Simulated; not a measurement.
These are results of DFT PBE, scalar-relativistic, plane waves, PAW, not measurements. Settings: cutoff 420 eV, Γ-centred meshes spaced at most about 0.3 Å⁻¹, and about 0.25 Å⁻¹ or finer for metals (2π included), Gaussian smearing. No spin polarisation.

All energies are static (0 K, no zero-point motion).

Question: Which of these relaxed structures of Ga₄TeO is the lowest in energy?
A. Space group P4/mmm (No. 123), tetragonal, a = 4.760 Å, c = 6.627 Å. Ga on a site of symmetry 4mm has 1 O at 2.05 Å, 1 Ga at 2.53 Å, 4 Ga at 3.14 Å and 4 Te at 3.60 Å; around Ga on a site of symmetry mmm lie 2 O at 2.38 Å, 4 Ga at 3.14 Å, 4 Ga at 3.37 Å and 4 Te at 4.08 Å; Te is surrounded by 8 Ga at 3.60 Å and 8 Ga at 4.08 Å; around O lie 2 Ga at 2.05 Å and 4 Ga at 2.38 Å.
B. Space group P6/mmm (No. 191), hexagonal, a = 5.114 Å, c = 5.106 Å. Ga has 2 Ga at 2.50–2.60 Å, 3 Ga at 2.95 Å, 3 O at 3.21 Å and 3 Te at 3.23 Å; around Te lie 2 O at 2.55 Å and 12 Ga at 3.23 Å; O is surrounded by 2 Te at 2.55 Å and 12 Ga at 3.21 Å.

Answer: A. The other, B, lies 122 meV/atom higher. Both come from invented guesses. The lowest form computed isn't among them: it has space group P1 (No. 1), 23.1 Å³/atom and lies 0.46 eV/atom below the best shown.

Spin–orbit coupling, which can matter for Te, is left out. Cells relaxed within their symmetry can be saddle points. Some types were kept out of the candidates beforehand, so the set may lack a known form.
